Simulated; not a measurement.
Theory: DFT PBE, scalar-relativistic, plane waves, PAW. All cells share a 420 eV cutoff and Γ-centred k meshes spaced at most about 0.3 Å⁻¹ (about 0.25 or finer for metals, 2π included). Spin is collinear in cells that carry moments; the others ran without spin or lost their moments.

Each guess is relaxed in cell and atoms at zero pressure, on a coarse mesh first where it starts far from rest and then on a converged one. The steps can't lower the symmetry of the start, but it can rise. Energies are static (0 K, no zero-point motion).

Two unrelaxed guesses for TiAsSe₃:

A. (collinear spin from parallel moments)

```
Ti As Se
1.0
     5.05438    0.00000    0.00000
     0.00000    5.05438    0.00000
     0.00000    0.00000    5.05438
Ti As Se
1 1 3
Direct
  0.50000 0.50000 0.50000
  0.00000 0.00000 0.00000
  0.50000 0.50000 0.00000
  0.00000 0.50000 0.50000
  0.50000 0.00000 0.50000
```

B. (collinear spin from parallel moments)

```
Ti As Se
1.0
     3.41391   -3.46027    0.00000
     3.41391    3.46027    0.00000
     0.00000    0.00000    4.58058
Ti As Se
1 1 3
Direct
  0.00000 0.00000 0.50000
  0.50000 0.50000 0.00000
  0.50000 0.00000 0.00000
  0.00000 0.50000 0.00000
  0.50000 0.50000 0.50000
```

Question: Which guess leads to the lower structure, and by how much?

Answer: A ends lower, by 0.38 eV/atom. A: Pm-3m at 25.8 Å³/atom → Pm-3m (cubic perovskite type) at 23.7 Å³/atom; B: Cmmm at 21.6 Å³/atom → Pm-3m (cubic perovskite type) at 24.8 Å³/atom. Counting As or Se atoms around Ti (for each partner element, those within 1.25 times its shortest distance or 1.15 times the sum of covalent radii, where it is the nearest in units of that sum or under 1.3; the shortest distance is added where it exceeds 1.18 times the sum of covalent radii), the end of A has Ti 6 and the end of B has Ti 12 from 3.5 Å. End of A. Conventional cell: a = 4.914 Å. Ti is surrounded by 6 Se at 2.46 Å; As is surrounded by 12 Se at 3.47 Å (long against covalent radii, as for large ions); Se is surrounded by 2 Ti at 2.46 Å, 4 As at 3.47 Å and 8 Se at 3.47 Å. End of B. Conventional cell: a = 4.984 Å. Ti is surrounded by 12 Se at 3.52 Å; As is surrounded by 6 Se at 2.49 Å; Se is surrounded by 2 As at 2.49 Å, 4 Ti at 3.52 Å and 8 Se at 3.52 Å.

Ends held by symmetry can be saddle points. Neither end is the lowest form computed: that has space group R32 (No. 155) and lies 95 meV/atom below the better end. Another magnetic order may lie lower. Some types were kept out of the candidates beforehand, so the set may lack a known form.
